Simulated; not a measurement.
# KBF₄: ⁴¹K NMR of the central transition

Cell: a structure deposited in the COD whose atoms were relaxed with PBE, the cell held.

```yaml
crystal:
  lattice:
    - [8.65880, 0.00000, 0.00000]
    - [0.00000, 5.48000, 0.00000]
    - [0.00000, 0.00000, 7.02990]
  atoms:
    - { symbol: K, position: [0.18309, 0.25000, 0.16064] }
    - { symbol: K, position: [0.31691, 0.75000, 0.66064] }
    - { symbol: K, position: [0.68309, 0.25000, 0.33936] }
    - { symbol: K, position: [0.81691, 0.75000, 0.83936] }
    - { symbol: B, position: [0.06408, 0.25000, 0.68910] }
    - { symbol: B, position: [0.43592, 0.75000, 0.18910] }
    - { symbol: B, position: [0.56408, 0.25000, 0.81090] }
    - { symbol: B, position: [0.93592, 0.75000, 0.31090] }
    - { symbol: F, position: [0.18405, 0.25000, 0.55377] }
    - { symbol: F, position: [0.31595, 0.75000, 0.05377] }
    - { symbol: F, position: [0.68405, 0.25000, 0.94623] }
    - { symbol: F, position: [0.81595, 0.75000, 0.44623] }
    - { symbol: F, position: [0.91893, 0.25000, 0.60070] }
    - { symbol: F, position: [0.58107, 0.75000, 0.10070] }
    - { symbol: F, position: [0.41893, 0.25000, 0.89930] }
    - { symbol: F, position: [0.08107, 0.75000, 0.39930] }
    - { symbol: F, position: [0.07842, 0.03987, 0.80627] }
    - { symbol: F, position: [0.42158, 0.96013, 0.30627] }
    - { symbol: F, position: [0.57842, 0.46013, 0.69373] }
    - { symbol: F, position: [0.92158, 0.53987, 0.19373] }
    - { symbol: F, position: [0.92158, 0.96013, 0.19373] }
    - { symbol: F, position: [0.57842, 0.03987, 0.69373] }
    - { symbol: F, position: [0.42158, 0.53987, 0.30627] }
    - { symbol: F, position: [0.07842, 0.46013, 0.80627] }
```

Atoms are numbered from 1 in the order listed; like atoms form one site, named after its first atom.

Method: Kohn–Sham DFT, PBE, plane waves and PAW, scalar-relativistic, 420 eV cutoff, Γ-centred 3×4×3 k-points, fixed occupations.

⁴¹K has I = 3/2 and Q = 73.40 mb (Pyykkö 2018); at 16.4 T its Larmor frequency is ν₀ = 17.9 MHz. Only the quadrupole interaction is simulated: positions count from each site's isotropic chemical shift, and J coupling is left out, as are shift anisotropy and dipolar coupling, which fast spinning averages.

Q: What does the ⁴¹K spectrum (fast magic-angle spinning) show for each site?

A: 

```tsv
site	first shell	C_Q (MHz)	η	P_Q (MHz)	δ_QIS (ppm)	breadth (kHz)
K	12 F at 2.75–3.33 Å	1.25	0.71	1.35	-142	5.84
```

δ_QIS = −(ν_Q²/30ν₀²)[I(I+1) − 3/4](1 + η²/3) × 10⁶ ppm with ν_Q = 3|C_Q|/[2I(2I−1)]; it falls as 1/B₀² in ppm, and the breadth as 1/B₀ in kHz.

Cost: the run behind this (24 atoms in its input) took 9.3 min on one thread of Intel Xeon 6975P-C (Granite Rapids). The command was `dft run input.yaml --threads 1 --pin off --max-ram 3072MiB --backend cpu --events-out ev --progress --plain --runs-dir out`. The host was shared with other jobs. The program was a development build.
